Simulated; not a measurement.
# linear Y chain, moments started antiparallel: one chain at several levels of theory

Wanted: the relaxed geometry and the open channels of the linear Y chain, moments started antiparallel, by several methods.

Program: an electronic-structure code. Level of theory: DFT PBE, plane waves, PAW; relaxation of a chain's period, in the first sound run; inputs show where later runs differ. Results are calculated unless marked as measured.

### 1. Set-up

The cell holds 2 atoms: 2 Y. Cell: a = 7.500 Å, b = 7.500 Å, c = 7.220 Å, α = 90.0°, β = 90.0°, γ = 90.0°. Vacuum lies along a and b. The structure's axis is c.

### 2. The relaxed wire, level PBE, cutoff 420 eV

Band widths follow the bond lengths, so the chain is relaxed first. The atoms and the third cell vector are free; the box across stays fixed as vacuum. Moments are seeded so that a magnetic state can form if it lies lower. A Fermi-Dirac smearing is set since the result may be a metal. The pressure printed is a third of the stress's trace over the whole box, vacuum included; only the stress along the axis is relaxed.

input.yaml reads:

```yaml
crystal:
  lattice:
    - [7.5, 0.0, 0.0]
    - [0.0, 7.5, 0.0]
    - [0.0, 0.0, 7.22]
  atoms:
    - { symbol: "Y", position: [0.5, 0.5, 0.0], spin: 1.0 }
    - { symbol: "Y", position: [0.5, 0.5, 0.5], spin: -1.0 }
magnetization:
  spin_polarized: true
kpoints:
  mp_grid: { grid: [1, 1, 12] }
scf:
  occupations: { method: fermi_dirac, width: 0.05 }
hamiltonian:
  xc: pbe
relax:
  cell: { fix: [a, b, alpha, beta, gamma] }
  max_steps: 60
```

The run is started by

```sh
$ dft run input.yaml --threads 4 --pin off --max-ram 8192MiB --backend cpu --events-out ev --progress --plain --runs-dir out
```

Numbers of over 12 decimals in the logs are rounded to 6 here.

Output:

```text
Engine: dft, aarch64-unknown-linux-gnu
Pseudopotentials: kind: paw
Pseudopotential: Y, paw, valence charge 11, recommended cutoff 420 eV (normal), Y.paw
Functional definition: PBE
  parameter kappa = 0.804
  parameter beta = 0.066725
  exchange = pbe_x(kappa = kappa, mu = beta*pi^2/3)
  correlation = pbe_c(beta = beta)
Crystal: 2 atoms, lattice volume = 406.125 Å³
Basis set: ecut = 420 eV, 7977 PW (Γ), exchange–correlation on 108×108×100 points (8 copies of the dense FFT grid, shifted against one another)
Bands: 16, of which v1, the nominal top of the filled ones, is band 11 counted from 1 (10 counted from 0)
Symmetry: 16 space group operations
Space group: P4/mmm (ITA 123), of the structure as read, at distance tolerance 7.4e-5 Å
Magnetic group: BNS 123.348 (UNI 1008), of the structure as read, at distance tolerance 7.4e-5 Å
k-points: 7 of 12
Non-local potential: Y, projectors of the file, l = 0: 3, l = 1: 2, l = 2: 2, l = 3: 1
PAW form: soft (Blöchl's): semilocal exchange-correlation on the pseudo side does not see the compensation charge
PAW one-centre angular grid: Y, 590 points (default); XC on 64 Gauss nodes
Initial density: superposition of atomic densities (neutral atoms: chi_scale 0, normalization atom)
Starting moments: Σ|m| = 2 μB on 2 of 2 sites
Starting magnetic order: antiferromagnet; a translation exchanges its spin sublattices: spin-degenerate at every k-point
Initial wavefunctions: pseudopotential atomic-orbital guess
Functional: x = pbe(κ = 0.804, μ = 0.219515), c = pbe(β = 0.066725)
SCF iter   1: F=—  HF=-7691.109128 eV  |F-HF|=—  |Δ(HF+E_count)|=         —  Δρ=7.47e-3 (↑7.47e-3 ↓7.47e-3)  dr2=1.64e0  dr2_m=5.66e-2  M=0.000 μB ∫|m|=1.096 μB  β_m=0.30  ethr=3.10e-3  ⟨swp⟩=5.3  Hψ=521  notcnv=0
Mixer restart at iter 1: flushing history
preconditioner: auto → LDOS  [metal: Δε(μ)=0.095 eV  Ē_g=1.408 eV  σ=0.050 eV  W_gap=0.41  n_scr=30 (ndim 8)  ℏωp=4.5 eV  f_vac=0.454  D(μ)=10.96/eV (n_scr^D=80)]
spin=Collinear: LDOS preconditioning applied to the charge; magnetization (m = ρ↑ − ρ↓) channel mixes plain (no charge-response kernel on spin).
SCF iter   2: F=—  HF=-7691.086098 eV  |F-HF|=—  |Δ(HF+E_count)|=   2.30e-2  Δρ=5.43e-3 (↑5.43e-3 ↓5.43e-3)  dr2=9.02e-1  dr2_m=3.37e-2  M=0.000 μB ∫|m|=1.014 μB  β_m=0.65  ethr=3.10e-3  ⟨swp⟩=1.0  Hψ=168  notcnv=0
SCF iter   3: F=—  HF=-7691.134012 eV  |F-HF|=—  |Δ(HF+E_count)|=   4.79e-2  Δρ=1.21e-3 (↑1.21e-3 ↓1.21e-3)  dr2=2.08e-2  dr2_m=2.52e-3  M=0.000 μB ∫|m|=0.678 μB  β_m=0.82  ethr=3.10e-3  ⟨swp⟩=2.7  Hψ=209  notcnv=0
SCF iter   4: F=—  HF=-7691.162372 eV  |F-HF|=—  |Δ(HF+E_count)|=         —  Δρ=3.69e-4 (↑3.69e-4 ↓3.69e-4)  dr2=9.88e-4  dr2_m=3.89e-4  M=0.000 μB ∫|m|=0.494 μB  β_m=0.82  ethr=9.47e-5  ⟨swp⟩=3.6  Hψ=237  notcnv=0
Mixer restart at iter 4: flushing history
SCF iter   5: F=—  HF=-7691.163737 eV  |F-HF|=—  |Δ(HF+E_count)|=   1.37e-3  Δρ=2.39e-4 (↑2.39e-4 ↓2.39e-4)  dr2=4.47e-4  dr2_m=1.65e-4  M=0.000 μB ∫|m|=0.454 μB  β_m=0.82  ethr=4.49e-6  ⟨swp⟩=3.0  Hψ=215  notcnv=0
SCF iter   6: F=—  HF=-7691.164550 eV  |F-HF|=—  |Δ(HF+E_count)|=   8.13e-4  Δρ=1.09e-4 (↑1.09e-4 ↓1.09e-4)  dr2=8.45e-5  dr2_m=3.22e-5  M=0.000 μB ∫|m|=0.400 μB  β_m=0.90  ethr=2.03e-6  ⟨swp⟩=2.4  Hψ=212  notcnv=0
SCF iter   7: F=—  HF=-7691.164803 eV  |F-HF|=—  |Δ(HF+E_count)|=   2.53e-4  Δρ=4.97e-5 (↑4.97e-5 ↓4.97e-5)  dr2=2.30e-6  dr2_m=8.44e-6  M=0.000 μB ∫|m|=0.359 μB  β_m=0.95  ethr=3.84e-7  ⟨swp⟩=2.6  Hψ=215  notcnv=0
SCF iter   8: F=—  HF=-7691.164916 eV  |F-HF|=—  |Δ(HF+E_count)|=   1.13e-4  Δρ=3.89e-5 (↑3.89e-5 ↓3.89e-5)  dr2=1.15e-6  dr2_m=5.33e-6  M=0.000 μB ∫|m|=0.335 μB  β_m=0.98  ethr=1.04e-8  ⟨swp⟩=3.1  Hψ=265  notcnv=0
SCF iter   9: F=—  HF=-7691.165081 eV  |F-HF|=—  |Δ(HF+E_count)|=   1.65e-4  Δρ=2.03e-5 (↑2.03e-5 ↓2.03e-5)  dr2=4.61e-7  dr2_m=1.43e-6  M=0.000 μB ∫|m|=0.278 μB  β_m=0.99  ethr=5.21e-9  ⟨swp⟩=4.4  Hψ=367  notcnv=0
SCF iter  10: F=—  HF=-7691.165152 eV  |F-HF|=—  |Δ(HF+E_count)|=   7.12e-5  Δρ=1.08e-5 (↑1.08e-5 ↓1.08e-5)  dr2=2.25e-7  dr2_m=3.99e-7  M=0.000 μB ∫|m|=0.226 μB  β_m=0.99  ethr=2.09e-9  ⟨swp⟩=4.7  Hψ=358  notcnv=0
SCF iter  11: F=—  HF=-7691.165165 eV  |F-HF|=—  |Δ(HF+E_count)|=   1.34e-5  Δρ=8.69e-6 (↑8.69e-6 ↓8.69e-6)  dr2=1.78e-7  dr2_m=2.45e-7  M=0.000 μB ∫|m|=0.206 μB  β_m=0.73  ethr=1.02e-9  ⟨swp⟩=4.1  Hψ=341  notcnv=0
SCF iter  12: F=—  HF=-7691.165179 eV  |F-HF|=—  |Δ(HF+E_count)|=   1.41e-5  Δρ=3.82e-6 (↑3.82e-6 ↓3.82e-6)  dr2=1.72e-8  dr2_m=5.10e-8  M=0.000 μB ∫|m|=0.172 μB  β_m=1.00  ethr=8.11e-10  ⟨swp⟩=4.7  Hψ=348  notcnv=0
SCF iter  13: F=—  HF=-7691.165181 eV  |F-HF|=—  |Δ(HF+E_count)|=   1.58e-6  Δρ=1.82e-6 (↑1.82e-6 ↓1.82e-6)  dr2=1.81e-8  dr2_m=8.69e-9  M=0.000 μB ∫|m|=0.156 μB  β_m=1.00  ethr=7.83e-11  ⟨swp⟩=5.3  Hψ=368  notcnv=0
SCF iter  14: F=—  HF=-7691.165182 eV  |F-HF|=—  |Δ(HF+E_count)|=   9.50e-7  Δρ=6.11e-7 (↑6.11e-7 ↓6.11e-7)  dr2=2.37e-9  dr2_m=8.38e-10  M=0.000 μB ∫|m|=0.144 μB  β_m=1.00  ethr=7.83e-11  ⟨swp⟩=4.9  Hψ=352  notcnv=0
SCF iter  15: F=—  HF=-7691.165182 eV  |F-HF|=—  |Δ(HF+E_count)|=   1.54e-7  Δρ=3.40e-7 (↑3.40e-7 ↓3.40e-7)  dr2=8.49e-10  dr2_m=2.53e-10  M=0.000 μB ∫|m|=0.139 μB  β_m=1.00  ethr=1.08e-11  ⟨swp⟩=4.9  Hψ=352  notcnv=0
SCF iter  16: F=—  HF=-7691.165182 eV  |F-HF|=—  |Δ(HF+E_count)|=   5.85e-8  Δρ=1.21e-7 (↑1.21e-7 ↓1.21e-7)  dr2=2.83e-10  dr2_m=3.38e-12  M=0.000 μB ∫|m|=0.134 μB  β_m=1.00  ethr=3.86e-12  ⟨swp⟩=5.4  Hψ=390  notcnv=0
SCF iter  17: F=—  HF=-7691.165182 eV  |F-HF|=—  |Δ(HF+E_count)|=   1.44e-9  Δρ=7.25e-8 (↑7.25e-8 ↓7.25e-8)  dr2=3.33e-11  dr2_m=9.65e-12  M=0.000 μB ∫|m|=0.133 μB  β_m=0.97  ethr=1.28e-12  ⟨swp⟩=4.6  Hψ=348  notcnv=0
SCF iter  18: F=-7691.165182 eV  HF=-7691.165182 eV  |F-HF|=1.46e-11  |Δ(HF+E_count)|=   1.41e-9  Δρ=4.23e-8 (↑4.23e-8 ↓4.23e-8)  dr2=1.25e-11  dr2_m=2.38e-12  M=0.000 μB ∫|m|=0.133 μB  ethr=1.00e-12  ⟨swp⟩=1.0  Hψ=463  notcnv=0
SCF 1 converged in 18 iterations: F = -7691.165182 eV  dr2 = 1.25e-11
  greatest PAW one-centre occupation: 0.994 electrons in one spin orbital (limit 2), on the Y atom at site 1 (counted from 0), in its partial waves of l = 0
relax step   1: F+E_penalty+E_count = -7691.16518215 eV  Δ(F+E_penalty+E_count) = +0.000e0 eV  max|allowed force component| = 0.000e0 eV/Å  Δτ_max = 0.0000 Å  P = -0.984 GPa  Ω = 406.125 Å³  fix = [a, b, alpha, beta, gamma]  reactions: a -0.463, b -0.463 GPa  (18 SCF iters, dr2 threshold 1.00e-7 eV, accepted)
Crystal: 2 atoms, lattice volume = 392.013 Å³
[...]
relax step   4: F+E_penalty+E_count = -7691.69360881 eV  Δ(F+E_penalty+E_count) = -1.473e-1 eV  max|allowed force component| = 0.000e0 eV/Å  Δτ_max = 0.0000 Å  P = -0.571 GPa  Ω = 352.416 Å³  energy of the carried Pulay correction = +1.522e-4 eV  fix = [a, b, alpha, beta, gamma]  reactions: a -0.505, b -0.505 GPa  (8 SCF iters, dr2 threshold 2.00e-7 eV, accepted)
[...]
relax step   5: F+E_penalty+E_count = -7691.73163776 eV  Δ(F+E_penalty+E_count) = -3.803e-2 eV  max|allowed force component| = 0.000e0 eV/Å  Δτ_max = 0.0000 Å  P = -0.470 GPa  Ω = 340.857 Å³  energy of the carried Pulay correction = +1.881e-4 eV  fix = [a, b, alpha, beta, gamma]  reactions: a -0.512, b -0.512 GPa  (7 SCF iters, dr2 threshold 2.00e-7 eV, accepted)
[...]
relax step   6: F+E_penalty+E_count = -7691.73152221 eV  Δ(F+E_penalty+E_count) = +1.155e-4 eV  max|allowed force component| = 0.000e0 eV/Å  Δτ_max = 0.0000 Å  P = -0.180 GPa  Ω = 326.875 Å³  energy of the carried Pulay correction = +2.332e-4 eV  fix = [a, b, alpha, beta, gamma]  (10 SCF iters, dr2 threshold 2.00e-7 eV, rejected (line search))
[...]
relax step   7: F+E_penalty+E_count = -7691.74142775 eV  Δ(F+E_penalty+E_count) = -9.790e-3 eV  max|allowed force component| = 0.000e0 eV/Å  Δτ_max = 0.0000 Å  P = -0.388 GPa  Ω = 335.111 Å³  energy of the carried Pulay correction = +2.064e-4 eV  fix = [a, b, alpha, beta, gamma]  reactions: a -0.519, b -0.519 GPa  (9 SCF iters, accepted)
[...]
relax step   8: F+E_penalty+E_count = -7691.74216633 eV  Δ(F+E_penalty+E_count) = -7.386e-4 eV  max|allowed force component| = 0.000e0 eV/Å  Δτ_max = 0.0000 Å  P = -0.343 GPa  Ω = 333.041 Å³  energy of the carried Pulay correction = +2.131e-4 eV  fix = [a, b, alpha, beta, gamma]  reactions: a -0.524, b -0.524 GPa  (7 SCF iters, dr2 threshold 4.03e-8 eV, accepted)
Basis set: ecut = 420 eV, 6507 PW (Γ), exchange–correlation on 108×108×80 points (8 copies of the dense FFT grid, shifted against one another)
Initial wavefunctions: pseudopotential atomic-orbital guess (no wavefunctions were taken with the density)
iter 1 solved again at ethr=1.76e-7 eV; its pass at ethr=3.10e-3 eV (dr2=3.86e-5 eV) is discarded
SCF iter   1: F=—  HF=-7691.742200 eV  |F-HF|=—  |Δ(HF+E_count)|=         —  Δρ=7.67e-6 (↑7.67e-6 ↓7.67e-6)  dr2=9.09e-8  dr2_m=7.21e-12  M=0.000 μB ∫|m|=0.000 μB  β_m=0.65  ethr=1.76e-7  ⟨swp⟩=3.7  Hψ=926  notcnv=0
preconditioner: auto → Resta (q_TF=auto, 1.735 Å⁻¹)  ε∞=11.4  [insulator: Δε(μ)=0.172 eV  Ē_g=1.548 eV  σ=0.050 eV  W_gap=0.52  n_scr=30 (ndim 8)  ℏωp=5.0 eV  f_vac=0.470  D(μ)=4.94/eV (n_scr^D=26)  ε∞_Penn≈11.4]
spin=Collinear: Resta preconditioning applied to the charge; magnetization (m = ρ↑ − ρ↓) channel mixes plain (no charge-response kernel on spin).
SCF iter   2: F=—  HF=-7691.742004 eV  |F-HF|=—  |Δ(HF+E_count)|=   1.96e-4  Δρ=2.83e-6 (↑2.83e-6 ↓2.83e-6)  dr2=1.72e-8  dr2_m=3.87e-12  M=0.000 μB ∫|m|=0.000 μB  β_m=0.65  ethr=4.13e-10  ⟨swp⟩=2.4  Hψ=199  notcnv=0
SCF iter   3: F=—  HF=-7691.742004 eV  |F-HF|=—  |Δ(HF+E_count)|=   9.84e-8  Δρ=3.42e-7 (↑3.42e-7 ↓3.42e-7)  dr2=3.32e-9  dr2_m=6.18e-13  M=0.000 μB ∫|m|=0.000 μB  β_m=0.82  ethr=7.84e-11  ⟨swp⟩=3.0  Hψ=192  notcnv=0
SCF iter   4: F=—  HF=-7691.742004 eV  |F-HF|=—  |Δ(HF+E_count)|=   1.76e-8  Δρ=1.14e-7 (↑1.14e-7 ↓1.14e-7)  dr2=9.21e-10  dr2_m=5.66e-14  M=0.000 μB ∫|m|=0.000 μB  β_m=0.91  ethr=1.51e-11  ⟨swp⟩=2.4  Hψ=139  notcnv=0
SCF iter   5: F=—  HF=-7691.742004 eV  |F-HF|=—  |Δ(HF+E_count)|=   9.64e-9  Δρ=4.64e-8 (↑4.64e-8 ↓4.64e-8)  dr2=2.41e-10  dr2_m=2.71e-14  M=0.000 μB ∫|m|=0.000 μB  β_m=0.96  ethr=4.19e-12  ⟨swp⟩=3.0  Hψ=156  notcnv=0
SCF iter   6: F=—  HF=-7691.742004 eV  |F-HF|=—  |Δ(HF+E_count)|=   1.89e-9  Δρ=2.24e-8 (↑2.24e-8 ↓2.24e-8)  dr2=2.75e-11  dr2_m=1.97e-14  M=0.000 μB ∫|m|=0.000 μB  β_m=0.98  ethr=1.10e-12  ⟨swp⟩=3.0  Hψ=159  notcnv=0
SCF iter   7: F=-7691.742004 eV  HF=-7691.742004 eV  |F-HF|=3.64e-12  |Δ(HF+E_count)|=  2.36e-11  Δρ=1.08e-8 (↑1.08e-8 ↓1.08e-8)  dr2=5.55e-12  dr2_m=8.63e-15  M=0.000 μB ∫|m|=0.000 μB  ethr=1.00e-12  ⟨swp⟩=3.9  Hψ=439  notcnv=0
the starting moments were not kept: the SCF closed with an absolute magnetisation of 2.1e-8 μB, where they sum to 2 μB in size (2 sites). That is at most 0.1 of that sum. Measured as dr2_m measures the in/out step, that magnetisation stands 3.2e-17 eV from none, at or under the dr2_threshold of 2.0e-11 eV: it is no larger than a step whose dr2_m would equal this threshold.
SCF 9 converged in 7 iterations: F = -7691.742004 eV  dr2 = 5.55e-12
relax step   9: F+E_penalty+E_count = -7691.74200411 eV  Δ(F+E_penalty+E_count) = +1.622e-4 eV  max|allowed force component| = 0.000e0 eV/Å  Δτ_max = 0.0000 Å  P = -0.344 GPa  Ω = 333.041 Å³  fix = [a, b, alpha, beta, gamma]  reactions: a -0.524, b -0.524 GPa  stress off target by 1.78e-2 GPa on what of the cell is left free  SCF on the basis re-selected at this cell (its energy is not comparable with the rows above)  (7 SCF iters)
basis re-selected at this cell: Δ(F+E_penalty+E_count) = +1.622e-4 eV, ΔP = -0.000 GPa vs the last step (what re-selecting the basis moved, of the pressure what is left beyond the Pulay correction that the steps carried, after the strain that the cell walked since its last selection, with what the two solves' SCF thresholds leave and, on support functions, any second-order correction that the steps lacked; it is no measure of the basis error at this ecutwfc). The dense FFT grid was sized anew with the basis: this SCF ran on 54×54×40 points, the steps before it on 54×54×50, so part of this shift can come from that change (see relax.cell in the input reference). [rest of the remark cut]
SCF converged after 7 iterations
Magnetization: 0.0000 μB (11.0000 up, 11.0000 down)
Absolute magnetization: 0.0000 μB (∫|ρ↑−ρ↓|, with the PAW one-centre terms)
Spin contamination: 0.0000 ħ² per cell (⟨S²⟩ above its minimum at these occupations)
Per-site moments (μB) at R_I (Å): [(-4.068187933832267e-9, 1.221149), (4.068187933832267e-9, 1.221149)]
Free energy (F): -7691.742004 eV
Harris-Foulkes:  -7691.742004 eV  (|F-HF|=3.64e-12)
Internal energy: -7691.702312 eV  (E = F + TS)
E sigma→0 (E₀):  -7691.722158 eV
Entropy (-TS):   -0.039692 eV (-19.846 meV/atom)
Fermi energy:    -0.369289 eV
--- Per-component energies (eV) ---
  E_band       = -467.924147
  E_kinetic    = 609.317400
  E_local      = -2970.525816  (includes V_loc(G=0)·N_el)
  E_nonlocal   = 102.749921
  E_hartree    = 1144.612226
  E_xc         = -341.725291
  E_vxc        = -391.551547  (∫ρ·V_xc dr)
  E_paw        = -5651.250187  (= ΣΔE_a)
  E_vpaw       = -107.138435  (= ΣTr[D̂ρ^β])
  E_aug_tail   = 0.000006  (compensation charges beyond the density's cutoff)
  E_ewald      = -584.880572
  E_smearing   = -0.039692  (= −TS)
  E_closure    = -0.000000  (closes the sum)
  Σ components = -7691.742004   (vs F -7691.742004, Δ=0.00e0)
--- Forces (eV/Å), atoms counted from 1 ---
  atom   1  Y      0.00000000     0.00000000     0.00000000
  atom   2  Y      0.00000000    -0.00000000     0.00000000
  max |Σ_I F_I| component: 5.05e-29 eV/Å
--- Stress (GPa, compression-positive) ---
       -0.524199       0.000000       0.000000
        0.000000      -0.524199       0.000000
        0.000000       0.000000       0.017845
  P = ⅓ Tr σ = -0.3435 GPa (-3.435 kbar)
--- Relaxed structure (8 steps of the walk, 7 accepted, 1 SCFs on fresh bases) ---
  F+E_penalty+E_count = -7691.74200411 eV   max|allowed force component| = 0.000e0 eV/Å   (the final SCF, on the basis selected at the relaxed cell)
  cell:  # Å, volume = 333.0405 Å³
    - [7.5, 0.0, 0.0]
    - [0.0, 7.5, 0.0]
    - [0.0, 0.0, 5.920720]
  atoms:
    - { symbol: Y, position: [0.5, 0.5, 0.0] }
    - { symbol: Y, position: [0.5, 0.5, 0.5] }
```

It took 12 s on 4 threads of Arm Neoverse V2, shared host; peak memory 0.65 GiB.

Step by step:

```tsv
step	energy less that of the first step (eV)	largest force component (eV/Å)	pressure (GPa)	volume (Å³)
1	0.0000	0.0000	-0.98	406.12
2	-0.1769	0.0000	-0.94	392.01
3	-0.3811	0.0000	-0.82	372.21
4	-0.5284	0.0000	-0.57	352.42
5	-0.5665	0.0000	-0.47	340.86
6	-0.5663	0.0000	-0.18	326.87
7	-0.5762	0.0000	-0.39	335.11
8	-0.5770	0.0000	-0.34	333.04
9*	-0.5768	0.0000	-0.34	333.04
```

Relaxation steps marked * repeat the geometry before them on a plane-wave basis chosen anew for their cell, so energy and pressure can jump there. Relaxation step 6 was tried and not accepted.

Forces are held to the 16 operations that the run works with; a distortion that breaks them can't arise in this run.

```tsv
cell as run	before	after	change
c (Å)	7.220	5.921	-18.0 %
```

The relaxed structure:

```xyz
2
Lattice="7.5000 0.0000 0.0000 0.0000 7.5000 0.0000 0.0000 0.0000 5.9207" Properties=species:S:1:pos:R:3
Y     3.7500    3.7500    0.0000
Y     3.7500    3.7500    2.9604
```

This step gave:

```
energy at zero smearing    : -7691.7222 eV
cell length along the wire : 5.921 Å
```

The cell's length comes to 5.921 Å with no moment. The two atoms stand evenly on a line, so the true period is half of it. That is -18 % against the start, more than a small adjustment.

[end of part 1 of 4]

[Logs are printed without paths, hosts, clocks, repeated set-up lines and the standing remarks that a program may print on its own settings, such as how far it seeks lower states.]

[Hosts, paths, dates, database ids (printed as entryN), source tags and the programs' standing remarks are cut or masked in the printed files.]
